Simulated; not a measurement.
# BeTe (F-43m): thermal expansion under pressure, part 3 of 5

Aim: how pressure changes the thermal expansion of BeTe.

DFT RPBE, scalar-relativistic, plane waves, PAW.

So far. Step 2 (A first coarse run): The start is under 6.0 GPa at this level and looks like an insulator or semiconductor on this mesh. Step 5 (Tight relaxation): The residual pressure is -0.0048 GPa, small enough for phonons.

The database entry behind the starting cell differs from later determinations by our own check (an axis about 1.5 % short against later determinations), so it need not match the best structure at ambient conditions.

## (8) The quasi-harmonic study, pressure 2 GPa

The study relaxes the crystal at several strains, solves the phonons on some of them and minimises the free energy at each temperature (static energy, vibrations, the electrons in a metal, and PV under a set pressure); the q-mesh sets how far the force constants reach.

File input.yaml:

```yaml
crystal:
  lattice:
    - [0.0, 2.8248503266, 2.8248503266]
    - [2.8248503266, 0.0, 2.8248503266]
    - [2.8248503266, 2.8248503266, 0.0]
  atoms:
    - { symbol: Be, position: [0.0, 0.0, 0.0] }
    - { symbol: Te, position: [0.25, 0.25, 0.25] }
kpoints:
  mp_grid: { grid: [8, 8, 8] }
hamiltonian:
  xc: rpbe
scf:
  occupations: { method: fixed }
output:
  eigenvalues: true
phonons:
  method: dfpt
  qmesh: [4, 4, 4]
  temperatures: { t_max: 800.0, t_step: 50 }
  thermal_expansion: { pressure: 2.0 }
```

Started as:

```sh
$ dft run input.yaml --threads 4 --pin off --max-ram 8192MiB --backend cpu --events-out ev --progress --plain --runs-dir out
```

Numbers of over 12 decimals in the logs are rounded to 6 here.

What it wrote:

```text
Warning: phonons: the dynamical matrix that this run interpolates holds no multipole term above the dipole-dipole one, and a site of this crystal is no centre of inversion, so its interpolated transverse optical and acoustic branches and sound speeds can stay off near Gamma, and the density of states and the thermodynamics with them. What a run solves at a wave vector of phonons.qpoints, Gamma apart, where the deck admits one, is free of this, and under fd what a larger phonons.supercell samples
[...]
Crystal: 2 atoms, lattice volume = 45.083 Å³
Basis set: ecut = 487.2 eV, 1067 PW (Γ), exchange–correlation on 60×60×60 points (8 copies of the dense FFT grid, shifted against one another)
Bands: 13, of which v1, the nominal top of the filled ones, is band 9 counted from 1 (8 counted from 0)
Symmetry: 24 space group operations
[...]
k-points: 29 of 512 (time reversal used)
[...]
SCF iter   1: F=—  HF=-7083.238018 eV  |F-HF|=—  |Δ(HF+E_count)|=         —  Δρ=1.51e-3  dr2=8.42e-4  ethr=1.77e-3  ⟨swp⟩=5.4  Hψ=2053  notcnv=0  defer=43
[...]
SCF iter   9: F=-7083.238195 eV  HF=-7083.238195 eV  |F-HF|=1.82e-12  |Δ(HF+E_count)|=  1.00e-11  Δρ=2.34e-8  dr2=4.90e-13  ethr=1.00e-12  ⟨swp⟩=8.0  Hψ=2015  notcnv=0
SCF 1 converged in 9 iterations: F = -7083.238195 eV  dr2 = 4.90e-13
[...]
relax step   1: F+E_penalty+E_count = -7083.23819532 eV  Δ(F+E_penalty+E_count) = +0.000e0 eV  max|allowed force component| = 1.480e-16 eV/Å  Δτ_max = 0.0000 Å  (9 SCF iters, accepted)
SCF converged after 9 iterations
Free energy (F): -7083.238195 eV
[...]
Internal energy: -7083.238195 eV  (E = F + TS)
E sigma→0 (E₀):  -7083.238195 eV
Fermi energy:    7.374950 eV
[...]
--- Stress (GPa, compression-positive) ---
        1.995453       0.000000      -0.000000
        0.000000       1.995453       0.000000
       -0.000000       0.000000       1.995453
  P = ⅓ Tr σ = 1.9955 GPa (19.955 kbar)
--- Band table (eV; the first three rows and the last of 29) ---
  k-point 0: bands = [... 5 lower, -4.8379, 7.3750, 7.3750, 7.3750, 11.0369, 11.0369, 11.0369, 11.2271]
  k-point 1: bands = [... 5 lower, -4.6924, 6.0854, 7.1453, 7.1453, 10.9658, 11.3761, 11.3761, 12.4993]
  k-point 2: bands = [... 5 lower, -4.2914, 4.1083, 6.7145, 6.7145, 10.7342, 11.9066, 11.9066, 14.4533]
  k-point 28: bands = [... 5 lower, -3.0021, 2.8275, 3.7601, 4.2422, 12.7606, 12.9882, 13.0342, 13.5533]
── thermal expansion: 3 new cells, 3 in all ──
thermal expansion: relaxation of cell 2
thermal expansion: relaxation of cell 3
── thermal expansion: 2 new cells, 5 in all ──
thermal expansion: relaxation of cell 4
thermal expansion: lower-state search of cell 4
thermal expansion: phonons of cell 4
thermal expansion: relaxation of cell 5
thermal expansion: phonons of cell 5
── thermal expansion: 5 new cells, 10 in all ──
thermal expansion: relaxation of cell 6
thermal expansion: relaxation of cell 7
thermal expansion: relaxation of cell 8
thermal expansion: relaxation of cell 9
thermal expansion: relaxation of cell 10
thermal expansion: phonons of cell 6
thermal expansion: phonons of cell 7
--- Relaxed structure (1 steps of the walk, 1 accepted, 0 SCFs on fresh bases) ---
  F+E_penalty+E_count = -7083.23819532 eV   max|allowed force component| = 1.480e-16 eV/Å
  atoms:
    - { symbol: Be, position: [0.0, 0.0, 0.0] }
    - { symbol: Te, position: [0.250000, 0.250000, 0.250000] }
--- Thermal expansion: 10 cells in 3 rounds, 2 GPa ---
  no lower state was reached at cell 4
  without vibrations: a 3.99484, b 3.99484, c 3.99484 Å, V 45.0800 Å³, B 60.52 GPa
  at 0 K: a 4.00539, b 4.00539, c 4.00539 Å, V 45.4379 Å³, B 59.40 GPa
  zero-point expansion: a +0.264, b +0.264, c +0.264, V +0.794 %
      T/K        a/Å        b/Å        c/Å       V/Å³ | expansion of a, b, c, V (1e-6/K)   | that of V in the mean from 25 °C | C_P, C_V (J/mol K of the cell) | B_T, B_S (GPa)
     0.00    4.00539    4.00539    4.00539    45.4379 |    0.00    0.00    0.00    0.00 |   11.71 |     0.000     0.000 |    59.40    59.40
   100.00    4.00577    4.00577    4.00577    45.4508 |    2.32    2.32    2.32    6.97 |   16.19 |    22.138    22.130 |    59.26    59.28
   200.00    4.00739    4.00739    4.00739    45.5061 |    5.68    5.68    5.68   17.03 |   20.33 |    34.885    34.791 |    58.78    58.94
   298.15    4.01006    4.01006    4.01006    45.5971 |    7.67    7.67    7.67   23.01 |       - |    41.695    41.443 |    58.13    58.48
   350.00    4.01172    4.01172    4.01172    45.6539 |    8.31    8.31    8.31   24.93 |   24.04 |    43.777    43.431 |    57.76    58.22
   450.00    4.01524    4.01524    4.01524    45.7739 |    9.12    9.12    9.12   27.37 |   25.54 |    46.298    45.768 |    57.02    57.68
   550.00    4.01901    4.01901    4.01901    45.9032 |    9.65    9.65    9.65   28.95 |   26.66 |    47.779    47.063 |    56.27    57.13
   650.00    4.02297    4.02297    4.02297    46.0390 |   10.03   10.03   10.03   30.10 |   27.55 |    48.750    47.843 |    55.51    56.56
   750.00    4.02708    4.02708    4.02708    46.1800 |   10.34   10.34   10.34   31.03 |   28.29 |    49.446    48.347 |    54.73    55.98
   800.00    4.02917    4.02917    4.02917    46.2522 |   10.48   10.48   10.48   31.45 |   28.63 |    49.731    48.533 |    54.34    55.68
  the static fit leaves 0.001 meV an atom of the energies and, of the stresses, 0.000 GPa of each cell's largest along a strain (root mean squares over the cells), whose Pulay part it has at -0.006 GPa
  vibrations' free energy: its fit passes through its cells
  the electrons' free energy at temperature is not in it: every band gap is over 0.83 eV
  free energies summed between the sampled wave vectors
  estimated error of the fitted expansion in any direction: up to 0.035e-6/K, at 800 K, with few degrees of freedom (an estimate, not a bound: it was exceeded on models of known expansion)
  by sums over the sampled wave vectors an expansion of the volume parts by up to 0.55e-6/K
  by a static energy of one degree less an expansion of the volume parts by up to 0.01e-6/K
  band gaps on the cells' k-points are 2.029 to 2.233 eV
```

The job ended after 7.6 min (4 threads of Arm Neoverse V1, shared host; peak memory 1.2 GiB).

Numbers from this step:

* pressure: 1.995 GPa
* volume expansion coefficient at 298 K: 23.02 1e-6/K
* C_P at 298 K: 20.85 J/mol-atom/K
* entropy at 298 K: 26.64 J/mol-atom/K
* isothermal bulk modulus at 298 K: 58.13 GPa
* Grüneisen parameter at 298 K: 0.8864
* volume at 298 K: 22.80 Å³/atom
* principal linear expansion coefficients at 298 K: 7.672, 7.672, 7.672 1e-6/K

Strained cells of the study; zero-point energy where phonons were solved; the pressures are stresses at a fixed cutoff and can carry an offset from the finite basis. Expansion cells, by row:

| cell | \|a\| (Å) | \|b\| (Å) | \|c\| (Å) | V (Å³/atom) | E - E_lowest (meV/atom) | pressure, compression positive (GPa) | gap (eV) | zero-point energy (meV/atom) |
| --- | --- | --- | --- | --- | --- | --- | --- | --- |
| 1 | 3.995 | 3.995 | 3.995 | 22.54 | 4.898 | 1.99 | 2.106 | - |
| 2 | 4.027 | 4.027 | 4.027 | 23.09 | 0.503 | 0.609 | 2.165 | - |
| 3 | 3.963 | 3.963 | 3.963 | 22.01 | 14 | 3.504 | 2.044 | - |
| 4 | 3.995 | 3.995 | 3.995 | 22.54 | 4.868 | 1.983 | 2.106 | 52.41 |
| 5 | 4.015 | 4.015 | 4.015 | 22.88 | 1.593 | 1.104 | 2.144 | 51.41 |
| 6 | 4.026 | 4.026 | 4.026 | 23.07 | 0.553 | 0.639 | 2.164 | 50.86 |
| 7 | 4.042 | 4.042 | 4.042 | 23.34 | 0 | 0.012 | 2.192 | 50.09 |
| 8 | 3.955 | 3.955 | 3.955 | 21.88 | 17 | 3.9 | 2.029 | - |
| 9 | 3.975 | 3.975 | 3.975 | 22.21 | 9.987 | 2.914 | 2.068 | - |
| 10 | 4.065 | 4.065 | 4.065 | 23.75 | 1.107 | -0.875 | 2.233 | - |

Quasi-harmonic; a, b, c are the run's own cell vectors. Expansion, by row:

| T (K) | a (Å) | b (Å) | c (Å) | alpha (deg) | beta (deg) | gamma (deg) | cell volume (Å³/cell) | alpha_a (1e-6/K) | alpha_b (1e-6/K) | alpha_c (1e-6/K) | alpha_V (1e-6/K) | C_P (J/mol-atom/K) | C_V (J/mol-atom/K) | S (J/mol-atom/K) | B_T (GPa) | B_S (GPa) | Grueneisen | extrapolation | fit error (1e-6/K) |
| --- | --- | --- | --- | --- | --- | --- | --- | --- | --- | --- | --- | --- | --- | --- | --- | --- | --- | --- | --- |
| 0 | 4.005 | 4.005 | 4.005 | 60 | 60 | 60 | 45.44 | 0 | 0 | 0 | 0 | 0 | 0 | 0 | 59.4 | 59.4 | - | 0 | 0 |
| 50 | 4.005 | 4.005 | 4.005 | 60 | 60 | 60 | 45.44 | 0.91 | 0.91 | 0.91 | 2.74 | 6.251 | 6.251 | 3.169 | 59.37 | 59.38 | 0.356 | 0 | 0 |
| 100 | 4.006 | 4.006 | 4.006 | 60 | 60 | 60 | 45.45 | 2.32 | 2.32 | 2.32 | 6.97 | 11.07 | 11.06 | 9.181 | 59.26 | 59.28 | 0.511 | 0 | 0 |
| 150 | 4.006 | 4.006 | 4.006 | 60 | 60 | 60 | 45.47 | 4.09 | 4.09 | 4.09 | 12.26 | 14.6 | 14.58 | 14.35 | 59.06 | 59.13 | 0.68 | 0 | 0.01 |
| 200 | 4.007 | 4.007 | 4.007 | 60 | 60 | 60 | 45.51 | 5.68 | 5.68 | 5.68 | 17.03 | 17.44 | 17.4 | 18.96 | 58.78 | 58.94 | 0.788 | 0 | 0.01 |
| 250 | 4.009 | 4.009 | 4.009 | 60 | 60 | 60 | 45.55 | 6.86 | 6.86 | 6.86 | 20.57 | 19.48 | 19.39 | 23.09 | 58.46 | 58.71 | 0.85 | 0 | 0.01 |
| 298.1 | 4.01 | 4.01 | 4.01 | 60 | 60 | 60 | 45.6 | 7.67 | 7.67 | 7.67 | 23.01 | 20.85 | 20.72 | 26.64 | 58.13 | 58.48 | 0.886 | 0 | 0.01 |
| 300 | 4.01 | 4.01 | 4.01 | 60 | 60 | 60 | 45.6 | 7.7 | 7.7 | 7.7 | 23.09 | 20.89 | 20.76 | 26.77 | 58.12 | 58.47 | 0.887 | 0 | 0.01 |
| 350 | 4.012 | 4.012 | 4.012 | 60 | 60 | 60 | 45.65 | 8.31 | 8.31 | 8.31 | 24.93 | 21.89 | 21.72 | 30.07 | 57.76 | 58.22 | 0.911 | 0 | 0.02 |
| 400 | 4.013 | 4.013 | 4.013 | 60 | 60 | 60 | 45.71 | 8.77 | 8.77 | 8.77 | 26.3 | 22.61 | 22.39 | 33.04 | 57.39 | 57.96 | 0.928 | 0 | 0.02 |
| 450 | 4.015 | 4.015 | 4.015 | 60 | 60 | 60 | 45.77 | 9.12 | 9.12 | 9.12 | 27.37 | 23.15 | 22.88 | 35.74 | 57.02 | 57.68 | 0.94 | 0 | 0.01 |
| 500 | 4.017 | 4.017 | 4.017 | 60 | 60 | 60 | 45.84 | 9.41 | 9.41 | 9.41 | 28.23 | 23.56 | 23.25 | 38.2 | 56.65 | 57.41 | 0.949 | 0 | 0.01 |
| 550 | 4.019 | 4.019 | 4.019 | 60 | 60 | 60 | 45.9 | 9.65 | 9.65 | 9.65 | 28.95 | 23.89 | 23.53 | 40.46 | 56.27 | 57.13 | 0.957 | 0 | 0.01 |
| 600 | 4.021 | 4.021 | 4.021 | 60 | 60 | 60 | 45.97 | 9.85 | 9.85 | 9.85 | 29.56 | 24.16 | 23.75 | 42.55 | 55.89 | 56.84 | 0.963 | 0 | 0.01 |
| 650 | 4.023 | 4.023 | 4.023 | 60 | 60 | 60 | 46.04 | 10.03 | 10.03 | 10.03 | 30.1 | 24.38 | 23.92 | 44.49 | 55.51 | 56.56 | 0.968 | 0 | 0.01 |
| 700 | 4.025 | 4.025 | 4.025 | 60 | 60 | 60 | 46.11 | 10.2 | 10.2 | 10.2 | 30.59 | 24.56 | 24.06 | 46.31 | 55.12 | 56.27 | 0.973 | 0 | 0.02 |
| 750 | 4.027 | 4.027 | 4.027 | 60 | 60 | 60 | 46.18 | 10.34 | 10.34 | 10.34 | 31.03 | 24.72 | 24.17 | 48.01 | 54.73 | 55.98 | 0.977 | 0 | 0.02 |
| 800 | 4.029 | 4.029 | 4.029 | 60 | 60 | 60 | 46.25 | 10.48 | 10.48 | 10.48 | 31.45 | 24.86 | 24.27 | 49.61 | 54.34 | 55.68 | 0.981 | 0 | 0.04 |

The expansion coefficient by temperature; values in 1e-6/K:

| temperature (K) | volume | principal 1 |
| --- | --- | --- |
| 0 | 0 | 0 |
| 50 | 2.74 | 0.91 |
| 100 | 6.97 | 2.32 |
| 150 | 12.3 | 4.09 |
| 200 | 17.0 | 5.68 |
| 250 | 20.6 | 6.86 |
| 298 | 23.0 | 7.67 |
| 300 | 23.1 | 7.7 |
| 350 | 24.9 | 8.31 |
| 400 | 26.3 | 8.77 |
| 450 | 27.4 | 9.12 |
| 500 | 28.2 | 9.41 |
| 550 | 28.9 | 9.65 |
| 600 | 29.6 | 9.85 |
| 650 | 30.1 | 10.0 |
| 700 | 30.6 | 10.2 |
| 750 | 31.0 | 10.3 |
| 800 | 31.4 | 10.5 |

At 298 K the volume expansion is 23.0 × 10⁻⁶/K and B_T is 58.1 GPa. The program raised the cutoff to 487.2 eV by itself: with no cutoff typed, the study takes about 1.16 times the default for its relaxations and scales it with the volume for the phonons.

(Continued in part 4 of 5.)

[Logs are printed without paths, hosts, clocks, repeated set-up lines and the standing remarks that a program may print on its own settings, such as how far it seeks lower states.]

[Hosts, paths, dates, database ids (printed as entryN), source tags and the programs' standing remarks are cut or masked in the printed files.]

[A step with changed settings may run another functional than the one named; its input shows which.]
